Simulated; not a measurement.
CdO in the zincblende structure, relaxed with r2SCAN in a plane-wave code: space group F-43m (No. 216), cubic; conventional cell a = 5.071 Å, 16.30 Å³ an atom. Cd is surrounded by 4 O at 2.20 Å; O is surrounded by 4 Cd at 2.20 Å. It was then strained (isotropic on every length). Unstrained, HSE06 gives 0.990 eV (Γ, 6×6×6 mesh), and the band edges keep their places in every row. Stress is positive in compression. (Calculated; spin-unpolarised; the phase may be known or hypothetical.)

```csv
strain (%),ln(V/V₀),"ΔE_g, HSE06 (eV)","Δpressure, r2SCAN (GPa)"
-2.04,-0.0618,0.000,+7.70
-1.0,-0.0302,+0.003,+3.49
-0.5,-0.0150,+0.002,+1.68
+1.0,+0.0299,-0.007,-3.01
+4.0,+0.1177,-0.054,-9.71
+4.47,+0.1312,-0.065,-10.50
```

Fit ΔE_g = a x + b x² to these rows by least squares, with x = ln(V/V₀).
The normal equations take Σx² = 3.692e-02, Σx³ = 3.649e-03, Σx⁴ = 5.045e-04, ΣxΔE = -1.521e-02 and Σx²ΔE = -1.870e-03, and give a = -0.16 eV, b = -2.5 eV; the largest residual is 0.000 eV. a is the volume deformation potential of this gap.

Fit the change of pressure in the same way.
Δpressure = -109.8 x + (229) x² GPa. So B₀ = 109.8 GPa and B′ ≈ 2 × 229/109.8 = 4.2; two terms over so wide a range bias B₀ by a few per cent and B′ by more; the gap's pressure coefficient at zero is −a/B₀ = +1 meV/GPa, with HSE06's a and r2SCAN's B₀.

Predict the withheld row at -1.5 % (x = -0.0453).
ΔE_g ≈ -0.16 × (-0.0453) + (-2.5) × (-0.0453)² = +0.002 eV, and Δpressure ≈ +5.44 GPa. The runs give +0.002 eV and +5.44 GPa, off by 0.000 eV and 0.00 GPa.

The runs are scalar-relativistic, without spin-orbit coupling.

The meshes of the hybrids are coarse, so their gaps aren't converged to the digits shown.

Wall time of the runs with 2 atoms in the input: r2SCAN single point (8 runs), 1.6 to 6.7 s each; HSE06 single point (8 runs), 16 to 82 s each. They ran on 2 to 4 threads of AMD EPYC 7R43 (Zen 3), where recorded. Launch command of the longest: `dft run input.yaml --threads 2 --pin off --max-ram 2211MiB --backend cpu --events-out ev --progress --plain --runs-dir out`. This isn't a like-for-like benchmark. Some hosts were shared, and the program was a development build.
